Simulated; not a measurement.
A relaxed cell of AlGaO3 is given with its symmetry left out. The cell was found from a structure generator's guess, not taken from experiment.

Level of theory: DFT PBE, scalar-relativistic, plane waves, PAW. Cutoff 420 eV, Γ-centred mesh, Gaussian smearing, no spin polarisation.

```xyz
10
Lattice="2.4686 1.4252 4.4548 -2.4686 1.4252 4.4548 0.0000 -2.8505 4.4548" Properties=species:S:1:pos:R:3 pbc="T T T"
Al    0.0000    0.0000    8.0614
Al    0.0000    0.0000    5.3029
Ga    0.0000    0.0000   11.9653
Ga    0.0000    0.0000    1.3990
O     1.4479    0.0000    6.6821
O    -0.7239    1.2539    6.6821
O    -0.7239   -1.2539    6.6821
O     0.9022    1.4252    4.4548
O    -1.6854    0.0687    4.4548
O     0.7832   -1.4940    4.4548
```

The zero of energy is the elements' standard structures at the same level (O₂ as a molecule); no fitted shifts are applied.

Task: Find its symmetry and describe it.

Result: R32 (No. 155), with Al and Ga ordered on corundum sites. Conventional cell: a = 4.937 Å, c = 13.364 Å. Al has 6 O at 1.89–2.00 Å; Ga is surrounded by 3 O at 1.94 Å and 3 O at 2.10 Å; O on its first site has 2 Ga at 1.94 Å and 2 Al at 2.00 Å; around O on its second site lie 2 Al at 1.89 Å and 2 Ga at 2.10 Å.

Task: How far does it lie from the elements in energy?

Result: −2.373 eV/atom. Whether it is stable depends on the other phases of the system, which aren't compared here.

Task: Is it a metal?

Result: No, the gap on the 6×6×6 mesh is 3.78 eV.

The last run used a 6×6×6 mesh for its 10-atom cell and Gaussian smearing of 0.02 eV. Kohn–Sham gaps at this level usually fall short of measured ones. A structure relaxed within its symmetry needn't be a true minimum.

Wall time of the runs with 10 atoms in the input, where recorded: PBE single point, 13 s; PBE cell relaxation (2 runs), 40 s to 2.2 min each. They ran on one thread of Intel Xeon Platinum 8259CL (Skylake/Cascade Lake). Launch command: `dft run input.yaml --threads 1 --pin off --max-ram 2560MiB --backend cpu --events-out ev --progress --plain --runs-dir out`. The times give a sense of scale, and aren't a controlled comparison. The hosts were shared with other jobs. The program was a development build.
